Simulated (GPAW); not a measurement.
# DyN (Fm-3m) in GPAW: single point with PBE

Aim: the single point of DyN with PBE.

Everything below comes from runs of GPAW 26.7.0. Logs are shortened: lines on timing, memory, paths and dates and some standing lists are left out, and cuts for length are marked. The log counts tension as positive stress, the text compression.

**1. The crystal as given**

It takes space group Fm-3m (No. 225, cubic). The conventional cell has a = 4.905 Å, b = 4.905 Å, c = 4.905 Å, α = 90.00°, β = 90.00°, γ = 90.00°. Dy (site symmetry m-3m) is surrounded by 6 N at 2.45 Å. N (site symmetry m-3m) has 6 Dy at 2.45 Å as nearest neighbours.

The cell comes from a database or a generator and needn't be the stable form of this composition.

**2. Single point, PBE, collinear spin, ferromagnetic start**

run.py reads:

```python
from ase import Atoms
from ase.dft.bandgap import bandgap
from ase.io import write
from ase.units import GPa
from gpaw import GPAW, PW

atoms = Atoms(['Dy', 'N'],
              cell=[[0.0, 2.45250057, 2.45250057],
                    [2.45250057, 0.0, 2.45250057],
                    [2.45250057, 2.45250057, 0.0]],
              scaled_positions=[[0.5, 0.5, 0.5],
                                [0.0, 0.0, 0.0]],
              pbc=True)
atoms.set_initial_magnetic_moments([5.0, 0.0])

calc = GPAW(mode=PW(800),
            xc='PBE',
            kpts={'size': (7, 7, 7), 'gamma': True},
            occupations={'name': 'methfessel-paxton', 'order': 0, 'width': 0.05},
            nbands=26,
            convergence={'density': 1e-05, 'energy': 1e-05},
            maxiter=150,
            txt='gpaw.txt')
atoms.calc = calc
energy = atoms.get_potential_energy()
forces = atoms.get_forces()
stress = atoms.get_stress()
calc.write('gs.gpw')
write('result.traj', atoms)
print(f'Energy: {energy:.6f} eV')
print('Forces (eV/A):')
print(forces.round(4))
print('Stress (GPa):', (stress / GPa).round(3))
print('Moments:', calc.get_magnetic_moments().round(3))
print('Fermi level:', round(calc.get_fermi_level(), 4), 'eV')
print(f'Gap: {bandgap(calc)[0]:.4f} eV, direct: {bandgap(calc, direct=True)[0]:.4f} eV')
```

Potentials or basis: GPAW PAW data sets (gpaw-data 1.2.1), pw.

Run with:

```sh
> OMP_NUM_THREADS=1 python run.py
```

gpaw.txt:

```text
__  _  _
 | _ |_)|_||  |
 |__||  | ||/\| - 26.7.0

Input parameters:
  mode=PW(ecut=800.0),
  convergence={'density': 1e-05, 'energy': 1e-05},
  kpts=MonkhorstPack(size=(7, 7, 7), gamma=True),
  maxiter=150,
  nbands=26,
  occupations=Occupations(name='methfessel-paxton', order=0, width=0.05),
  xc=XC(name='PBE')

Diagonalizing LCAO Hamiltonian
Converting LCAO to pw mode

               Dy

       N

Atoms  # Å, Bohr magnetons
|   | symbol |        x |        y |        z |    initial magnetic moments |
|---|--------|----------|----------|----------|-----------------------------|
| 0 |     Dy | 2.452501 | 2.452501 | 2.452501 | ( 0.0000,  0.0000,  5.0000) |
| 1 |      N | 0.000000 | 0.000000 | 0.000000 | ( 0.0000,  0.0000,  0.0000) |

Unit cell  # Å
| periodic |        x |        y |        z |  lengths |    angles |
|----------|----------|----------|----------|----------|-----------|
|      yes | 0.000000 | 2.452501 | 2.452501 | 3.468360 | 60.000000 |
|      yes | 2.452501 | 0.000000 | 2.452501 | 3.468360 | 60.000000 |
|      yes | 2.452501 | 2.452501 | 0.000000 | 3.468360 | 60.000000 |

Number of symmetries: 48
Symmetry operations  # r_c * U_cc + t_c -> r_c
|    | kind |            matrix            |
|----|------|------------------------------|
|  0 |  σ   |  1, 0, 0,  1, 0,-1,  1,-1, 0 |
|  1 |  C2  |  1, 0, 0,  1,-1, 0,  1, 0,-1 |
|  2 |  E   |  1, 0, 0,  0, 1, 0,  0, 0, 1 |
|  3 |  σ   |  1, 0, 0,  0, 0, 1,  0, 1, 0 |
|  4 |  C4  |  1, 0,-1,  1, 0, 0,  1,-1, 0 |
|  5 |  S6  |  1, 0,-1,  1,-1, 0,  1, 0, 0 |
|  6 |  σ   |  1, 0,-1,  0, 1,-1,  0, 0,-1 |
|  7 |  C3  |  1, 0,-1,  0, 0,-1,  0, 1,-1 |
|  8 |  S6  |  1,-1, 0,  1, 0, 0,  1, 0,-1 |
|  9 |  C4  |  1,-1, 0,  1, 0,-1,  1, 0, 0 |
| 10 |  C3  |  1,-1, 0,  0,-1, 1,  0,-1, 0 |
| 11 |  σ   |  1,-1, 0,  0,-1, 0,  0,-1, 1 |
| 12 |  σ   |  0, 1, 0,  1, 0, 0,  0, 0, 1 |
| 13 |  C4  |  0, 1, 0,  0, 1,-1, -1, 1, 0 |
| 14 |  C3  |  0, 1, 0,  0, 0, 1,  1, 0, 0 |
| 15 |  S6  |  0, 1, 0, -1, 1, 0,  0, 1,-1 |
| 16 |  C2  |  0, 1,-1,  1, 0,-1,  0, 0,-1 |
| 17 |  σ   |  0, 1,-1,  0, 1, 0, -1, 1, 0 |
| 18 |  S4  |  0, 1,-1,  0, 0,-1,  1, 0,-1 |
| 19 |  C4  |  0, 1,-1, -1, 1, 0,  0, 1, 0 |
| 20 |  C3  |  0, 0, 1,  1, 0, 0,  0, 1, 0 |
| 21 |  σ   |  0, 0, 1,  0, 1, 0,  1, 0, 0 |
| 22 |  S6  |  0, 0, 1,  0,-1, 1, -1, 0, 1 |
| 23 |  C4  |  0, 0, 1, -1, 0, 1,  0,-1, 1 |
| 24 |  S4  |  0, 0,-1,  1, 0,-1,  0, 1,-1 |
| 25 |  C3  |  0, 0,-1,  0, 1,-1,  1, 0,-1 |
| 26 |  C2  |  0, 0,-1,  0,-1, 0, -1, 0, 0 |
| 27 |  S6  |  0, 0,-1, -1, 0, 0,  0,-1, 0 |
| 28 |  S4  |  0,-1, 1,  1,-1, 0,  0,-1, 0 |
| 29 |  C4  |  0,-1, 1,  0, 0, 1, -1, 0, 1 |
| 30 |  C2  |  0,-1, 1,  0,-1, 0,  1,-1, 0 |
| 31 |  σ   |  0,-1, 1, -1, 0, 1,  0, 0, 1 |
| 32 |  C3  |  0,-1, 0,  1,-1, 0,  0,-1, 1 |
| 33 |  S6  |  0,-1, 0,  0, 0,-1, -1, 0, 0 |
| 34 |  S4  |  0,-1, 0,  0,-1, 1,  1,-1, 0 |
| 35 |  C2  |  0,-1, 0, -1, 0, 0,  0, 0,-1 |
| 36 |  C2  | -1, 1, 0,  0, 1, 0,  0, 1,-1 |
| 37 |  S6  | -1, 1, 0,  0, 1,-1,  0, 1, 0 |
| 38 |  S4  | -1, 1, 0, -1, 0, 1, -1, 0, 0 |
| 39 |  C3  | -1, 1, 0, -1, 0, 0, -1, 0, 1 |
| 40 |  S6  | -1, 0, 1,  0, 0, 1,  0,-1, 1 |
[... 102 lines left out ...]
    |    d |        |       0.000 |    0.577 |

    Using partial waves for N as LCAO basis

Reference energy: -332296.175859  # eV

eigensolver:
  PPCG
  Converge bands: occupied
  niter=2

density mixing:
  MSR1-Mixer
  Pratt-step length: 0.05
  Maximum mixing coefficient: 0.75
  Old densities: 10
  SVD Regularization: 0.005
  Good broyden scale: 1.0
  Trust region scale: 1.0
  Backstep threshold: 4.0
  History deletion threshold: 6.0
  Fourier metric: weight=20.0, sigma=0.015

occupation numbers:
  Methfessel-Paxton:
    width: 0.0500  # eV
    order: 0

poisson solver:
  ecut: 6400.0  # eV

xc functional:
  name: PBE with 2 nearest neighbor stencil

convergence criteria:
- Maximum integral of absolute [dens]ity change: 1e-05 electrons / valence electron
- Maximum [total energy] change in last 3 cyles: 1e-05 eV / valence electron
- Maximum integral of absolute [eigenst]ate change: 4e-08 eV^2 / valence electron
maximum number of iterations: 150

SCF iterations
|iter     | |      energy | eigst |  dens |  magmom |
|---------|-|-------------|-------|-------|---------|
|iter:   1| |  -17.861000 | -0.30 |       |  +4.8320|
|iter:   2| |  -17.541907 | -2.58 | -0.90 |  +4.8404|
|iter:   3| |  -16.995654 | -1.43 | -0.95 |  +4.9280|
|iter:   4| |  -17.179323 | -1.67 | -1.22 |  +4.9897|
|iter:   5| |  -16.865992 | -2.03 | -1.15 |  +4.9479|
|iter:   6| |  -16.849153 | -2.84 | -1.48 |  +4.9719|
|iter:   7| |  -16.855810 | -3.43 | -2.06 |  +5.0215|
|iter:   8| |  -16.854509 | -4.23 | -2.24 |  +5.0365|
|iter:   9| |  -16.854839 | -5.32 | -3.04 |  +5.0381|
|iter:  10| |  -16.854945 | -5.72 | -3.09 |  +5.0352|
|iter:  11| |  -16.854962c| -6.27 | -3.58 |  +5.0342|
|iter:  12| |  -16.854967c| -7.92c| -3.93 |  +5.0347|
|iter:  13| |  -16.854965c| -8.18c| -4.22 |  +5.0350|
|iter:  14| |  -16.854967c| -7.80c| -5.06c|  +5.0350|

Converged in 14 steps
Energy contributions relative to reference atoms: (reference = -332296.175859)

Energy contributions:
  Kinetic:         -76.396904
  Coulomb:          66.521690
  Zero:              1.888489
  External:          0.000000
  Xc:               -8.857123
  Entropy:          -0.022237
  Spinorbit:         0.000000
  ----------------------------
  Free energy:     -16.866085
  Extrapolated:    -16.854967

dipole moment: (-12.196836, -12.196836, -12.196836)  # |e|*Ang

Total magnetic moment: (0.000000, 0.000000, 5.035000)

Local magnetic moments
|        x |        y |        z |
|----------|----------|----------|
| 0.000000 | 0.000000 | 4.874507 |  # Dy   0
| 0.000000 | 0.000000 | 0.039576 |  # N    1

Fermi level: 10.585
Eigenvalues  # (at kpt = [0.000, 0.000, 0.000])
| band index |      eig [eV] | occ [0-1] |      eig [eV] | occ [0-1] |
|------------|---------------|-----------|---------------|-----------|
|          0 |       -36.033 |     1.000 |       -33.893 |     1.000 |
|        ... |               |           |               |           |
|          4 |        -3.025 |     1.000 |        -2.820 |     1.000 |
|          5 |         6.320 |     1.000 |         9.221 |     1.000 |
|          6 |         6.320 |     1.000 |         9.221 |     1.000 |
|          7 |         6.320 |     1.000 |         9.221 |     1.000 |
|          8 |         6.982 |     1.000 |        10.337 |     1.000 |
|          9 |         6.982 |     1.000 |        10.736 |     0.000 |
[... 8 lines left out ...]
|         18 |        13.880 |     0.000 |        14.123 |     0.000 |
|         19 |        15.455 |     0.000 |        16.141 |     0.000 |
|        ... |               |           |               |           |
|         25 |        35.340 |     0.000 |        35.642 |     0.000 |

No gap
No difference between direct/indirect transitions

Forces  # eV/Ang
|        x |        y |       z |
|----------|----------|---------|
|  0.00000 | -0.00000 | 0.00000 |  # Dy   0
| -0.00000 |  0.00000 | 0.00000 |  # N    1

Stress tensor  # eV/Ang^3
|         x |         y |         z |
|-----------|-----------|-----------|
|  0.017398 | -0.000000 | -0.000000 |
| -0.000000 |  0.017398 |  0.000000 |
| -0.000000 |  0.000000 |  0.017398 |

# Writing to gs.gpw (mode='')
```

Run time: 67 s. Hardware: 1 thread of Intel Xeon Platinum 8259CL at 2.50GHz (Skylake/Cascade Lake), shared host; peak memory 0.21 GiB.

What came out:

```
Free energy            : -16.8661 eV
Pressure               : -2.8 GPa
Band gap on the k mesh : none (metal or under the smearing width)
Net moment             : 5.03 μB per cell
Site moments           : Dy +4.87; N +0.04 μB
```

Levels at points of the mesh, in eV from the Fermi level:
Spin up:
```
           k point  band 11  band 12  band 13  band 14  band 15  band 16  band 17  band 18  band 19  band 20
(0.00, 0.00, 0.00)    -3.60    -3.35    -0.20    -0.20    -0.20     2.84     2.84     2.84     3.30     4.87
```
Spin down:
```csv
k point,band 8,band 9,band 10,band 11,band 12,band 13
"(0.00, 0.00, 0.00)",-1.36,-0.25,0.15,0.15,0.15,1.25
```

Caveat: one-centre terms of the f shell are cut off; the magnetic or orbital state may not be the lowest; spin-orbit coupling is left out, which moves the levels of the heavy elements; without U or exact exchange the f levels are misplaced, which can close gaps and shift moments and volumes. The state reached can hang on the start; a lower one may exist.
